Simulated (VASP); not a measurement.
# CsH (R-3m) in VASP: further runs, part 2 of 2

VASP 6.6.1.

## (3) Single point, HSE06 (shear_xy strain +0.4%)

The input, POSCAR:

```
CsH
1.0
    3.8130899022      0.0072448708      0.0000000000
    0.0072448708      3.8130899022      0.0000000000
    0.0000000000      0.0000000000      3.8130899022
Cs H
1 1
Direct
    0.0000000000      0.0000000000      0.0000000000
    0.5000000000      0.5000000000      0.5000000000
```

The input, INCAR.step1:

```
PREC = Accurate
ENCUT = 520
EDIFF = 1E-5
ISMEAR = 0
SIGMA = 0.01
LREAL = False
LASPH = True
NELM = 100
ALGO = Normal
ISIF = 2
LWAVE = True
NBANDS = 12
GGA = PE
```

The input, INCAR.step2:

```
PREC = Accurate
ENCUT = 520
EDIFF = 1E-6
ISMEAR = 0
SIGMA = 0.01
LREAL = False
LASPH = True
NELM = 100
ALGO = Normal
ISIF = 2
LWAVE = False
LCHARG = True
GGA = PE
LHFCALC = True
HFSCREEN = 0.2079
PRECFOCK = Normal
LELF = True
LVHAR = True
NBANDS = 12
ISTART = 1
```

The input, KPOINTS:

```
regular mesh
0
Gamma
  4 4 4
```

Potentials or basis: VASP PAW PBE potentials, release 64 (Cs_sv, H).

Command:

```console
$ cat potpaw_PBE.64/Cs_sv/POTCAR potpaw_PBE.64/H/POTCAR > POTCAR
$ cp INCAR.step1 INCAR
$ mpirun -np 1 vasp_std > vasp.out
$ cp INCAR.step2 INCAR
$ mpirun -np 1 vasp_std > vasp.out
```

OUTCAR:

```text
PREC = Accurate
   ENCUT = 520
   EDIFF = 1E-6
   ISMEAR = 0
   LREAL = False
   LASPH = True
   NELM = 100
   ISIF = 2
   GGA = PE
   LHFCALC = True
   HFSCREEN = 0.2079
   PRECFOCK = Normal
   ISTART = 1

 ion  position               nearest neighbor table
   1  0.000  0.000  0.000-
   2  0.500  0.500  0.500-

  LATTYP: Found a base centered orthorhombic cell.
 ALAT       =     5.3822776597
 B/A-ratio  =     1.0038072337
 C/A-ratio  =     0.7084528416

  Lattice vectors:

 A1 = (  -0.0072448708,  -3.8130899022,   0.0000000000)
 A2 = (   3.8130899022,   0.0072448708,   0.0000000000)
 A3 = (   0.0000000000,   0.0000000000,   3.8130899022)

Analysis of symmetry for initial positions (statically):
=====================================================================
 Subroutine PRICEL returns:
 Original cell was already a primitive cell.

 Routine SETGRP: Setting up the symmetry group for a
 base centered orthorhombic supercell.

 Subroutine GETGRP returns: Found  8 space group operations
[... 176 lines left out ...]

 k-point     1 :       0.0000    0.0000    0.0000
  band No.  band energies     occupation
      1     -23.2777      2.00000
      2      -8.2870      2.00000
      3      -8.2859      2.00000
      4      -8.2849      2.00000
      5      -2.0456      2.00000
      6       4.4696      0.00000
      7       4.4697      0.00000
      8       8.5352      0.00000
      9      10.8793      0.00000
     10      10.8828      0.00000
     11      10.8863      0.00000
     12      11.6775      0.00000
[... 286 lines left out ...]
 k-point    21 :       0.5000    0.5000    0.5000
  band No.  band energies     occupation
      1     -22.7812      2.00000
      2      -9.3306      2.00000
      3      -9.3258      2.00000
      4      -9.3209      2.00000
      5       0.0954      2.00000
      6       3.7123      0.00000
      7       3.7242      0.00000
      8       3.7362      0.00000
      9      13.0415      0.00000
     10      13.0657      0.00000
     11      13.0897      0.00000
     12      13.3837      0.00000

------------------------ aborting loop because EDIFF is reached ----------------------------------------

  FORCE on cell =-STRESS in cart. coord.  units (eV):
  Direction    XX          YY          ZZ          XY          YZ          ZX
  --------------------------------------------------------------------------------------
  -------------------------------------------------------------------------------------
  Total        0.0667097      0.0667097      0.0666885     -0.0063514      0.0000000      0.0000000
  in kB        1.9278358      1.9278358      1.9272226     -0.1835485      0.0000000      0.0000000
  external PRESSURE =       1.9276314 kB  Pullay stress =       0.0000000 kB

 VOLUME and BASIS-vectors are now :
 -----------------------------------------------------------------------------
  energy-cutoff  :      520.00
  volume of cell :       55.44
      direct lattice vectors                 reciprocal lattice vectors
     3.813089902  0.007244871  0.000000000     0.262255450 -0.000498285  0.000000000
     0.007244871  3.813089902  0.000000000    -0.000498285  0.262255450  0.000000000
     0.000000000  0.000000000  3.813089902     0.000000000  0.000000000  0.262254504

 POSITION                                       TOTAL-FORCE (eV/Angst)
 -----------------------------------------------------------------------------------
      0.00000      0.00000      0.00000        -0.000000      0.000000      0.000000
      1.91017      1.91017      1.90654         0.000000      0.000000      0.000000
 -----------------------------------------------------------------------------------
    total drift:                               -0.000002      0.000001     -0.000003

  FREE ENERGIE OF THE ION-ELECTRON SYSTEM (eV)
  ---------------------------------------------------
  free  energy   TOTEN  =        -5.1088561504 eV

  energy  without entropy=       -5.1088561504  energy(sigma->0) =       -5.10885615
```

OUTCAR.step1:

```text
PREC = Accurate
   ENCUT = 520
   EDIFF = 1E-5
   ISMEAR = 0
   LREAL = False
[... 534 lines left out ...]
      0.00000      0.00000      0.00000        -0.000000      0.000000      0.000000
      1.91017      1.91017      1.90654         0.000000      0.000000      0.000000
 -----------------------------------------------------------------------------------
    total drift:                               -0.000000      0.000000      0.000000

  FREE ENERGIE OF THE ION-ELECTRON SYSTEM (eV)
  ---------------------------------------------------
  free  energy   TOTEN  =        -4.4426855347 eV

  energy  without entropy=       -4.4426855347  energy(sigma->0) =       -4.44268553
```

Run time: 2.6 min. Hardware: 1 thread of Intel Xeon Platinum 8488C (Sapphire Rapids), shared host; peak memory 0.27 GiB.

Results:

| Item | Value |
| --- | --- |
| Free energy | -5.1089 eV |
| Pressure | 0.2 GPa |
| Band gap on the k mesh | 3.58 eV, indirect (least direct gap 3.62 eV) |

Caveat: the PAW data sets were made with another functional, which shifts forces and pressure a little; spin-orbit coupling is left out, which moves the levels of the heavy elements.

## (4) Single point, PBE (shear_xy strain +0.4%)

The input, INCAR:

```
SYSTEM = CsH
ALGO = Fast
EDIFF = 1E-6
ENCUT = 520
GGA = PE
ISIF = 2
ISMEAR = -1
LASPH = .TRUE.
LCHARG = .TRUE.
LELF = .TRUE.
LREAL = .FALSE.
LVHAR = .TRUE.
LWAVE = .FALSE.
NBANDS = 12
NELM = 100
PREC = Accurate
SIGMA = 0.02
```

The input, KPOINTS:

```
k-points
0
G
  6 6 6
  0 0 0
```

POSCAR is that of step 3.

Command:

```console
$ cat potpaw_PBE.64/Cs_sv/POTCAR potpaw_PBE.64/H/POTCAR > POTCAR
$ mpirun -np 1 vasp_std > vasp.out
```

Wall time 13 s (1 thread of Intel Xeon Platinum 8488C (Sapphire Rapids), shared host); peak memory 0.17 GiB.

Results (log left out):

| Property | Result |
| --- | --- |
| Free energy | -4.4444 eV |
| Pressure | 0.5 GPa |
| Band gap on the k mesh | 2.64 eV, indirect (least direct gap 2.71 eV) |

Levels at points of the mesh, in eV from the valence-band top:
```
           k point  band 1  band 2  band 3  band 4  band 5  band 6  band 7  band 8  band 9  band 10
(0.00, 0.00, 0.00)  -21.84   -7.91   -7.91   -7.91   -1.98    3.35    3.35    7.17    9.41     9.41
(0.50, 0.00, 0.00)  -21.68   -9.43   -7.75   -7.75   -0.26    2.64    4.13    6.09    6.09     9.69
(0.50, 0.50, 0.00)  -21.53   -9.12   -9.11   -7.61   -1.26    4.43    6.31    6.84    6.87     7.01
(0.00, 0.00, 0.50)  -21.68   -9.43   -7.75   -7.75   -0.26    2.64    4.13    6.08    6.10     9.69
(0.50, 0.00, 0.50)  -21.53   -9.11   -9.11   -7.61   -1.26    4.43    6.31    6.86    6.86     7.01
(0.50, 0.50, 0.50)  -21.39   -8.89   -8.89   -8.88    0.00    2.71    2.72    2.73   11.70    11.72
```

Caveat: spin-orbit coupling is left out, which moves the levels of the heavy elements. A k mesh can miss the band edges.

## (5) Single point, PBE (epitaxial_111 strain -3.2%)

The input, INCAR:

```
ALGO     = Fast           # electronic algorithm
EDIFF    = 1E-6           # SCF threshold, eV
ENCUT    = 520            # plane-wave cutoff, eV
GGA      = PE             # functional
ISIF     = 2              # what is computed and relaxed
ISMEAR   = -1             # smearing method
LASPH    = T              # aspherical terms in the spheres
LCHARG   = F              # write CHGCAR
LREAL    = F              # projectors in reciprocal space
LWAVE    = F              # write WAVECAR
NBANDS   = 12             # bands
NELM     = 100            # most SCF steps
PREC     = Accurate       # precision mode
SIGMA    = 0.02           # smearing width, eV
```

The input, KPOINTS:

```
k-points
0
Gamma
  6 6 6
```

The input, POSCAR:

```
CsH
1.0
    3.7787657201      0.0880760037      0.0880760037
    0.0880760037      3.7787657201      0.0880760037
    0.0880760037      0.0880760037      3.7787657201
Cs H
1 1
Direct
    0.0000000000      0.0000000000      0.0000000000
    0.5000000000      0.5000000000      0.5000000000
```

Potentials or basis: VASP PAW PBE potentials, release 64 (Cs_sv, H).

Command:

```console
$ cat potpaw_PBE.64/Cs_sv/POTCAR potpaw_PBE.64/H/POTCAR > POTCAR
$ mpirun -np 1 vasp_std > vasp.out
```

OUTCAR:

```text
EDIFF = 1E-6
   ENCUT = 520
   GGA = PE
   ISIF = 2
   ISMEAR = -1
   LASPH = T
   LREAL = F
   NELM = 100
   PREC = Accurate

 ion  position               nearest neighbor table
   1  0.000  0.000  0.000-
   2  0.500  0.500  0.500-

  LATTYP: Found a trigonal (rhomboedric) cell.
 ALAT       =     3.7808180507
 COS(alpha) =     0.0471083661

  Lattice vectors:

[... 543 lines left out ...]
     11      10.0934      0.00000
     12      12.4192      0.00000

 [... further k-points ...]

------------------------ aborting loop because EDIFF is reached ----------------------------------------

  FORCE on cell =-STRESS in cart. coord.  units (eV):
  Direction    XX          YY          ZZ          XY          YZ          ZX
  --------------------------------------------------------------------------------------
  -------------------------------------------------------------------------------------
  Total        0.3294867      0.3294867      0.3294867     -0.0621647     -0.0621647     -0.0621647
  in kB        9.7993192      9.7993192      9.7993192     -1.8488509     -1.8488509     -1.8488509
  external PRESSURE =       9.7993192 kB  Pullay stress =       0.0000000 kB

 VOLUME and BASIS-vectors are now :
 -----------------------------------------------------------------------------
  energy-cutoff  :      520.00
  volume of cell :       53.87
      direct lattice vectors                 reciprocal lattice vectors
     3.778765720  0.088076004  0.088076004     0.264917963 -0.006034102 -0.006034102
     0.088076004  3.778765720  0.088076004    -0.006034102  0.264917963 -0.006034102
     0.088076004  0.088076004  3.778765720    -0.006034102 -0.006034102  0.264917963

 POSITION                                       TOTAL-FORCE (eV/Angst)
 -----------------------------------------------------------------------------------
      0.00000      0.00000      0.00000        -0.000000     -0.000000      0.000000
      1.97746      1.97746      1.97746         0.000000      0.000000      0.000000
 -----------------------------------------------------------------------------------
    total drift:                                0.000000      0.000000      0.000000

  FREE ENERGIE OF THE ION-ELECTRON SYSTEM (eV)
  ---------------------------------------------------
  free  energy   TOTEN  =        -4.4326438520 eV

  energy  without entropy=       -4.4326438520  energy(sigma->0) =       -4.43264385
```

OSZICAR:

```text
N       E                     dE             d eps       ncg     rms          rms(c)
DAV:   1     0.409816518280E+02    0.40982E+02   -0.43932E+03   768   0.709E+02
DAV:   2    -0.224404400851E+01   -0.43226E+02   -0.41722E+02   948   0.116E+02
DAV:   3    -0.518166138533E+01   -0.29376E+01   -0.29332E+01   944   0.321E+01
DAV:   4    -0.519962373136E+01   -0.17962E-01   -0.17961E-01   872   0.288E+00
DAV:   5    -0.519968234827E+01   -0.58617E-04   -0.58616E-04   976   0.174E-01    0.354E+00
RMM:   6    -0.456409336552E+01    0.63559E+00   -0.23387E-01   771   0.177E+00    0.147E+00
RMM:   7    -0.442578214752E+01    0.13831E+00   -0.23276E-01   871   0.179E+00    0.567E-01
RMM:   8    -0.443558825651E+01   -0.98061E-02   -0.92796E-03   829   0.536E-01    0.223E-01
RMM:   9    -0.443260925685E+01    0.29790E-02   -0.58786E-03   914   0.306E-01    0.233E-02
RMM:  10    -0.443265898934E+01   -0.49732E-04   -0.46276E-04   947   0.109E-01    0.250E-02
RMM:  11    -0.443264346504E+01    0.15524E-04   -0.35306E-05   919   0.346E-02    0.428E-03
RMM:  12    -0.443264385197E+01   -0.38693E-06   -0.50914E-06   867   0.116E-02
   1 F= -.44326439E+01 E0= -.44326439E+01  d E =-.599854E-11
```

stdout:

```text
POSCAR found type information on POSCAR CsH
 POSCAR found :  2 types and       2 ions
 scaLAPACK will be used
 LDA part: xc-table for (Slater+PW92), standard interpolation
 POSCAR, INCAR and KPOINTS ok, starting setup
 FFT: planning ... GRIDC
 FFT: planning ... GRID_SOFT
 FFT: planning ... GRID
 WAVECAR not read
 entering main loop
```

It took 8.4 s on 1 thread of Intel Xeon Platinum 8488C (Sapphire Rapids), shared host; peak memory 0.15 GiB.

What came out:

```yaml
Free_energy: -4.4326 eV
Pressure: 1.0 GPa
Band_gap_on_the_k_mesh: 2.44 eV, direct
```

Levels at points of the mesh, in eV from the valence-band top:
```tsv
k point	band 1	band 2	band 3	band 4	band 5	band 6	band 7	band 8	band 9	band 10
(0.00, 0.00, 0.00)	-21.82	-7.85	-7.85	-7.81	-2.01	3.36	3.36	7.28	9.47	9.47
(0.50, 0.00, 0.00)	-21.64	-9.46	-7.68	-7.66	-0.21	2.68	4.12	6.14	6.29	9.80
(0.50, 0.50, 0.00)	-21.48	-9.18	-9.05	-7.52	-1.32	4.42	6.31	6.80	7.23	7.24
(0.50, 0.50, 0.50)	-21.32	-9.00	-8.81	-8.81	0.00	2.44	2.85	2.85	11.46	11.94
```

Caveat: spin-orbit coupling is left out, which moves the levels of the heavy elements. A k mesh can miss the band edges.

## (6) The runs side by side

| level | cell | k mesh | smearing | exchange at q = 0 | grid for exact exchange (PRECFOCK) | screening parameter | gap on the mesh (eV) | pressure (GPa) |
| --- | --- | --- | --- | --- | --- | --- | --- | --- |
| HSE06 | epitaxial_111 strain -3.2% | 4 × 4 × 4 | gaussian 0.01 eV | truncated | Normal | 0.2079 1/A | 3.35 | 0.7 |
| HSE06 | shear_xy strain +0.4% | 4 × 4 × 4 | gaussian 0.01 eV | truncated | Normal | 0.2079 1/A | 3.58 | 0.2 |
| PBE | shear_xy strain +0.4% | 6 × 6 × 6 | fermi-dirac 0.02 eV | - | - | - | 2.64 | 0.5 |
| PBE | epitaxial_111 strain -3.2% | 6 × 6 × 6 | fermi-dirac 0.02 eV | - | - | - | 2.44 | 1.0 |

Alike in all rows: task single point; potentials or basis VASP PAW PBE potentials, release 64 (Cs_sv, H); no spin polarisation; cutoff (eV) 520.

Caveats: spin-orbit coupling is left out, which moves the levels of the heavy elements; the PAW data sets were made with another functional, which shifts forces and pressure a little (some runs).

Absolute energies hang on the potentials; compare differences alone.
